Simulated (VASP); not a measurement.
# BP (Imm2) in VASP: notebook

One crystal, BP, is run at these levels: PBE; tasks: single point.

All numbers are computed with VASP 6.6.1; they aren't measurements. Logs are shortened: lines on timing, memory, paths and dates and some standing lists are left out, and cuts for length are marked.

### Step 1. The structure

The structure is orthorhombic, space group Imm2 (No. 44). Conventional cell: a = 3.156 Å, b = 3.233 Å, c = 4.464 Å, α = 90.00°, β = 90.00°, γ = 90.00°. B (site symmetry mm2) has 4 P at 1.94 to 1.96 Å as nearest neighbours. P (site symmetry mm2) has 4 B at 1.94 to 1.96 Å as nearest neighbours.

The cell was built by a generator and needn't be a form met in nature.

### Step 2. Single point, PBE

Contents of INCAR:

```
SYSTEM = BP
PREC = Accurate
ENCUT = 520
EDIFF = 1E-6
ISMEAR = 0
SIGMA = 0.02
LREAL = .False.
LASPH = .True.
NELM = 100
ALGO = Fast
ISIF = 2
LWAVE = .False.
LCHARG = .False.
GGA = PE
NBANDS = 16
```

Contents of KPOINTS:

```
regular mesh
0
Gamma
  8 6 8
  0 0 0
```

Contents of POSCAR:

```
BP
1.0
    3.1564802839      0.0000000000      0.0000000000
    0.0000000000      4.4639371775      0.0000000000
    0.0000000000      0.0000000000      3.2327462347
B P
2 2
Direct
    0.0000000000     -0.0011427593      0.0000060500
    0.5000000000      0.4988572407      0.5000060500
    0.5000000000      0.2511427593      0.0000060500
    0.0000000000      0.7511427593      0.5000060500
```

Potentials or basis: VASP PAW PBE potentials, release 64 (B, P).

On the command line:

```console
cat potpaw_PBE.64/B/POTCAR potpaw_PBE.64/P/POTCAR > POTCAR
mpirun -np 1 vasp_std > vasp.out
```

OUTCAR:

```text
SYSTEM = BP
   PREC = Accurate
   ENCUT = 520
   EDIFF = 1E-6
   ISMEAR = 0
   LREAL = .False.
   LASPH = .True.
   NELM = 100
   ISIF = 2
   GGA = PE

 ion  position               nearest neighbor table
   1  0.000  0.999  0.000-   3 1.94   3 1.94   4 1.96   4 1.96
   2  0.500  0.499  0.500-   4 1.94   4 1.94   3 1.96   3 1.96
   3  0.500  0.251  0.000-   1 1.94   1 1.94   2 1.96   2 1.96
   4  0.000  0.751  0.500-   2 1.94   2 1.94   1 1.96   1 1.96

  LATTYP: Found a simple orthorhombic cell.
 ALAT       =     3.1564802839
 B/A-ratio  =     1.0241617067
 C/A-ratio  =     1.4142135467

  Lattice vectors:

 A1 = (  -3.1564802839,   0.0000000000,   0.0000000000)
 A2 = (   0.0000000000,   0.0000000000,   3.2327462347)
 A3 = (   0.0000000000,   4.4639371775,   0.0000000000)

Analysis of symmetry for initial positions (statically):
=====================================================================
 Subroutine PRICEL returns following result:

  LATTYP: Found a body centered orthorhombic cell.
 ALAT       =     3.1564802839
 B/A-ratio  =     1.0241617067
 C/A-ratio  =     1.4142135467

  Lattice vectors:

 A1 = (   1.5782401420,   2.2319685888,   1.6163731173)
 A2 = (  -1.5782401420,   2.2319685887,  -1.6163731173)
 A3 = (  -1.5782401420,  -2.2319685888,   1.6163731174)

   2 primitive cells build up your supercell.

 Routine SETGRP: Setting up the symmetry group for a
 simple orthorhombic supercell.

 Subroutine GETGRP returns: Found  4 space group operations
 (whereof  2 operations were pure point group operations)
 out of a pool of  8 trial point group operations.

The static configuration has the point symmetry C_1h.
 The point group associated with its full space group is C_2v.

Analysis of symmetry for dynamics (positions and initial velocities):
=====================================================================
 Subroutine PRICEL returns following result:

  LATTYP: Found a body centered orthorhombic cell.
 ALAT       =     3.1564802839
 B/A-ratio  =     1.0241617067
 C/A-ratio  =     1.4142135467

  Lattice vectors:

 A1 = (   1.5782401420,   2.2319685888,   1.6163731173)
 A2 = (  -1.5782401420,   2.2319685887,  -1.6163731173)
 A3 = (  -1.5782401420,  -2.2319685888,   1.6163731174)

   2 primitive cells build up your supercell.

 Routine SETGRP: Setting up the symmetry group for a
 simple orthorhombic supercell.

 Subroutine GETGRP returns: Found  4 space group operations
 (whereof  2 operations were pure point group operations)
 out of a pool of  8 trial point group operations.

The dynamic configuration has the point symmetry C_1h.
 The point group associated with its full space group is C_2v.

 Subroutine INISYM returns: Found  4 space group operations
 (whereof  2 operations are pure point group operations),
 and found     2 'primitive' translations

----------------------------------------------------------------------------------------

                                     Primitive cell

  volume of cell :      22.7752

  direct lattice vectors                    reciprocal lattice vectors
     1.578240142  2.231968589  1.616373117    -0.000000000  0.224017490  0.309334519
    -1.578240142  2.231968589 -1.616373117    -0.316808568  0.224017490  0.000000000
    -1.578240142 -2.231968589  1.616373117    -0.316808568  0.000000000  0.309334519

  length of vectors
     3.175718467  3.175718467  3.175718467     0.381931512  0.388009671  0.442781564

  position of ions in fractional coordinates (direct lattice)
     0.998863291  0.998857241  0.000006050
     0.251148809  0.751142759  0.500006050

  ion indices of the primitive-cell ions
   primitive index   ion index
                 1           1
                 2           4

----------------------------------------------------------------------------------------

 KPOINTS: regular mesh

Automatic generation of k-mesh.
 Grid dimensions read from file:
 generate k-points for:    8    6    8

 Generating k-lattice:

  Cartesian coordinates                     Fractional coordinates (reciprocal lattice)
     0.039601071  0.000000000  0.000000000     0.125000000  0.000000000  0.000000000
     0.000000000  0.037336248  0.000000000     0.000000000  0.166666667  0.000000000
     0.000000000  0.000000000  0.038666815     0.000000000  0.000000000  0.125000000

  Length of vectors
     0.039601071  0.037336248  0.038666815

  Shift w.r.t. Gamma in fractional coordinates (k-lattice)
     0.000000000  0.000000000  0.000000000

 Subroutine IBZKPT returns following result:
 ===========================================

 Found    100 irreducible k-points:

 Following reciprocal coordinates:
            Coordinates               Weight
  0.000000  0.000000  0.000000      1.000000
  0.125000  0.000000  0.000000      2.000000
  0.250000  0.000000  0.000000      2.000000
  0.375000  0.000000  0.000000      2.000000
  0.500000  0.000000  0.000000      1.000000
  0.000000  0.166667  0.000000      2.000000
[... 16 lines left out ...]
  0.250000  0.000000  0.125000      4.000000
  0.375000  0.000000  0.125000      4.000000
 [... further k-points ...]
   k-points           NKPTS =    100   k-points in BZ     NKDIM =    100   number of bands    NBANDS=     16
   number of dos      NEDOS =    301   number of ions     NIONS =      4
   total plane-waves  NPLWV =  20736
   dimension x,y,z NGX =    24 NGY =   36 NGZ =   24
   dimension x,y,z NGXF=    48 NGYF=   72 NGZF=   48
   ions per type =               2   2
   NGX,Y,Z   is equivalent  to a cutoff of  12.64, 13.41, 12.34 a.u.
   NGXF,Y,Z  is equivalent  to a cutoff of  25.28, 26.81, 24.68 a.u.
 SYSTEM =  BP
   PREC   = accura    normal or accurate (medium, high low for compatibility)
   ISTART =      0    job   : 0-new  1-cont  2-samecut
   ICHARG =      2    charge: 1-file 2-atom 10-const
   ISPIN  =      1    spin polarized calculation?
   LNONCOLLINEAR =      F non collinear calculations
   LSORBIT =      F    spin-orbit coupling
   LASPH  =      T    aspherical Exc in radial PAW
   ENCUT  =  520.0 eV  38.22 Ry    6.18 a.u.   5.87  8.30  6.01*2*pi/ulx,y,z
   NELM   =    100;   NELMIN=  2; NELMDL= -5     # of ELM steps
   EDIFF  = 0.1E-05   stopping-criterion for ELM
   LREAL  =      F    real-space projection
   EDIFFG = 0.1E-04   stopping-criterion for IOM
   NSW    =      0    number of steps for IOM
   IBRION =     -1    ionic relax: 0-MD 1-quasi-New 2-CG
   NFREE  =      0    steps in history (QN), initial steepest desc. (CG)
   ISIF   =      2    stress and relaxation
   ISYM   =      2    0-nonsym 1-usesym 2-fastsym
   POTIM  = 0.5000    time-step for ionic-motion
   TEBEG  =    0.0;   TEEND  =   0.0 temperature during run
   PSTRESS=    0.0 pullay stress
   NELECT =      16.0000    total number of electrons
   NUPDOWN=      -1.0000    fix difference up-down
   EMIN   =  10.00;   EMAX   =-10.00  energy-range for DOS
   EFERMI =   0.00;   METHOD = LEGACY
   ISMEAR =     0;   SIGMA  =   0.02  broadening in eV -4-tet -1-fermi 0-gaus
   EFERMI_NEDOS =   21; number of points for ismear=-14 and -15
   IALGO  =     68    algorithm
   IMIX   =      4    mixing-type and parameters
     AMIX     =   0.40;   BMIX     =  1.00
     AMIX_MAG =   1.60;   BMIX_MAG =  1.00
  volume/ion in A,a.u.               =      11.39        76.85
  Fermi-wavevector in a.u.,A,eV,Ry     =   1.155094  2.182811 18.153459  1.334242
  Thomas-Fermi vector in A             =   2.291725
   LORBIT       =      0    0 simple, 1 ext, 2 COOP (PROOUT), +10 PAW based schemes
   GGA     = PE    functional components
   LHFCALC =     F    Hartree Fock is set to
   AEXX    =    0.0000 exact exchange contribution
   IVDW    =     0    specifies the selected vdW correction
   LEPSILON=     F    determine dielectric tensor
   LRPA    =     F    only Hartree local field effects (RPA)
 non-spin polarized calculation
 RMM-DIIS sequential band-by-band and
 Gauss-broadening in eV      SIGMA  =   0.02
  energy-cutoff  :      520.00
  volume of cell :       45.55
 maximum number of plane-waves:      1248
 NGX is ok and might be reduce to    24
   NGX = 11   NGY = 17   NGZ = 13

 number of electron      15.9999998 magnetization

 Free energy of the ion-electron system (eV)
  ---------------------------------------------------
  ext. energy  EPLUGINS =         0.00000000
  ---------------------------------------------------
  free energy    TOTEN  =       -25.81778362 eV

  energy without entropy =      -25.81778362  energy(sigma->0) =      -25.81778362

 E-fermi :   7.9125     XC(G=0): -11.0176

 val. band max:        7.8111667699   @ k =   0.0000   0.0000   0.0000
 cond. band min:       8.7740710705   @ k =   0.0000   0.1667   0.0000
 fundamental gap:      0.9629043007
 Fermi energy:         7.9124515248

 k-point     1 :       0.0000    0.0000    0.0000
  band No.  band energies     occupation
      1      -7.9529      2.00000
      2      -2.8873      2.00000
      3      -0.9024      2.00000
      4       3.2476      2.00000
      5       3.6540      2.00000
      6       7.5929      2.00000
[... 8 lines left out ...]
     15      19.4407      0.00000
     16      19.9888      0.00000

 k-point     2 :       0.1250    0.0000    0.0000
  band No.  band energies     occupation
      1      -7.7571      2.00000
      2      -2.8105      2.00000
      3      -0.7845      2.00000
      4       2.6445      2.00000
      5       3.4125      2.00000
      6       6.6780      2.00000
[... 8 lines left out ...]
     15      18.6248      0.00000
     16      19.4040      0.00000

 k-point     3 :       0.2500    0.0000    0.0000
  band No.  band energies     occupation
      1      -7.1760      2.00000
      2      -2.8368      2.00000
      3      -0.4989      2.00000
      4       1.4040      2.00000
      5       3.8934      2.00000
      6       4.7200      2.00000
[... 8 lines left out ...]
     15      17.3378      0.00000
     16      17.6368      0.00000
[... 362 lines left out ...]
 k-point    23 :       0.2500    0.0000    0.1250
  band No.  band energies     occupation
      1      -6.9928      2.00000
      2      -2.7428      2.00000
      3      -0.4497      2.00000
      4       1.5646      2.00000
      5       3.0329      2.00000
      6       4.6656      2.00000
[... 8 lines left out ...]
     15      16.4252      0.00000
     16      17.1030      0.00000

 k-point    24 :       0.3750    0.0000    0.1250
  band No.  band energies     occupation
      1      -6.0524      2.00000
      2      -3.5027      2.00000
      3       0.0482      2.00000
      4       1.6426      2.00000
      5       2.7747      2.00000
      6       3.8057      2.00000
[... 8 lines left out ...]
     15      15.4542      0.00000
     16      17.9894      0.00000

 [... further k-points ...]
[... 5 lines left out ...]
  --------------------------------------------------------------------------------------
  -------------------------------------------------------------------------------------
  Total        2.5487759      2.1049875     -0.0773752      0.0000000      0.0000000      0.0000000
  in kB       89.6498278     74.0401575     -2.7215698      0.0000000      0.0000000      0.0000000
  external PRESSURE =      53.6561385 kB  Pullay stress =       0.0000000 kB

 VOLUME and BASIS-vectors are now :
 -----------------------------------------------------------------------------
  energy-cutoff  :      520.00
  volume of cell :       45.55
      direct lattice vectors                 reciprocal lattice vectors
     3.156480284  0.000000000  0.000000000     0.316808568  0.000000000  0.000000000
     0.000000000  4.463937178  0.000000000     0.000000000  0.224017490  0.000000000
     0.000000000  0.000000000  3.232746235     0.000000000  0.000000000  0.309334519

 POSITION                                       TOTAL-FORCE (eV/Angst)
 -----------------------------------------------------------------------------------
      0.00000      4.45884      0.00002         0.000000      0.001289     -0.000000
      1.57824      2.22687      1.61639        -0.000000      0.001289     -0.000000
      1.57824      1.12109      0.00002         0.000000     -0.001289      0.000000
      0.00000      3.35305      1.61639         0.000000     -0.001289      0.000000
 -----------------------------------------------------------------------------------
    total drift:                                0.000000      0.000030     -0.000000

  FREE ENERGIE OF THE ION-ELECTRON SYSTEM (eV)
  ---------------------------------------------------
  free  energy   TOTEN  =       -25.8177836199 eV

  energy  without entropy=      -25.8177836199  energy(sigma->0) =      -25.81778362
```

Run time: 42 s. Hardware: 1 thread of Intel Xeon Platinum 8259CL at 2.50GHz (Skylake/Cascade Lake), shared host; peak memory 0.18 GiB.

What came out:

| Item | Value |
| --- | --- |
| Free energy | -25.8178 eV |
| Pressure | 5.4 GPa |
| Band gap on the k mesh | 0.96 eV |

Stress tensor (GPa, compression positive):
```
 8.96  0.00  0.00
 0.00  7.40  0.00
 0.00  0.00 -0.27
```

[end of part 1 of 2]
